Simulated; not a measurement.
**Structures of SrGe$_{2}$Rh$_{2}$: which is lowest?**

Plane-wave DFT with scalar-relativistic PAW potentials, cutoff 420 eV, Γ-centred meshes chosen by cell and gap, Gaussian smearing with energies taken to zero width. Every cell was relaxed (cell and atoms) in a run of its own, within the symmetry of its start. Functional: PBE.

Relaxed structures (starts from databases or built by putting these elements on another compound's sites):
A. P4/mbm, 10 atoms in the computed cell, a = 7.748 Å, c = 2.965 Å; sites (symmetry × multiplicity) Sr 4/m.. × 2, Ge m.2m × 4, Rh m.2m × 4; start: built
B. P-3m1, 5 atoms in the computed cell, a = 4.120 Å, c = 7.346 Å; sites (symmetry × multiplicity) Sr -3m. × 1, Ge 3m. × 2, Rh 3m. × 2; start: built

Question: Rank them by energy. Could pressure change the order?

Answer:
```tsv
structure	group	E − E(lowest) (meV/atom)	V (Å³/atom)	gap on mesh (eV)
B	P-3m1	0.0	21.60	0.00
A	P4/mbm	204	17.80	0.00
```

B is lowest, 204 meV/atom under A. A is denser by 3.80 Å³/atom, so pressure favours it: ΔE/ΔV, with ΔE in eV and 1 eV/Å³ = 160.2 GPa, gives about 9 GPa for equal enthalpy if both cells were rigid, a rough figure since the two compress differently. Other structures may lie lower than all of these, and vibrations aren't counted.

Cost: of two timed runs behind this (PBE cell relaxation; inputs of 5 to 10 atoms), the shorter took 1.9 min of wall time and the longer 7 min, on one thread of Arm Neoverse V1. Launch command: `dft run input.yaml --threads 1 --pin off --max-ram 2560MiB --backend cpu --events-out ev --progress --plain --runs-dir out`. The hosts were shared, and the program was a development build.
